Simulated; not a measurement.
Computed with DFT PBE, scalar-relativistic, plane waves, PAW. All cells share a 420 eV cutoff and Γ-centred k meshes spaced at most about 0.3 Å⁻¹ (2π included). No spin polarisation.

These are static total energies at zero pressure.

Question: Order these relaxed structures of Ba2SrP2 by energy, lowest first, with the energy over the lowest of them.
A.

```xyz
10
Lattice="-4.0749 5.9650 3.8154 4.0749 -5.9650 3.8154 4.0749 5.9650 -3.8154" Properties=species:S:1:pos:R:3 pbc="T T T"
Ba    0.9687    4.1906   -0.4294
Ba    5.0436    1.7744   -0.4294
Ba   -0.9687    4.1906    3.3859
Ba    3.1062    1.7744    3.3859
Sr    0.0000    0.0000    2.1377
Sr    0.0000    0.0000    5.9531
P     1.9812   -1.2948    4.1301
P     2.0937    7.2598    0.3147
P     2.0937    4.6702    4.1301
P     1.9812    1.2948    0.3147
```

B.

```xyz
10
Lattice="5.1153 0.0000 0.0000 -2.5577 4.4300 0.0000 0.0000 0.0000 18.3159" Properties=species:S:1:pos:R:3 pbc="T T T"
Ba    0.0000    2.9533    1.4397
Ba    2.5577    1.4767   10.5977
Ba    2.5577    1.4767   16.8761
Ba    0.0000    2.9533    7.7182
Sr    0.0000    0.0000    4.5790
Sr    0.0000    0.0000   13.7369
P     0.0000    0.0000    0.0000
P     0.0000    0.0000    9.1579
P     0.0000    2.9533    4.5790
P     2.5577    1.4767   13.7369
```

Answer: A (0 meV/atom), B (64 meV/atom). Forms: A Iba2; B P6_3/mmc. Counting P atoms around Ba and Sr (those within 1.25 times the shortest such distance or 1.15 times the sum of covalent radii): A has Ba 4, Sr 4; B has Ba 4, Sr 3. Origin: A, invented, then shaken at random and relaxed again; B, invented.

Cells relaxed within their symmetry can be saddle points. Some types were kept out of the candidates beforehand, so the set may lack a known form.
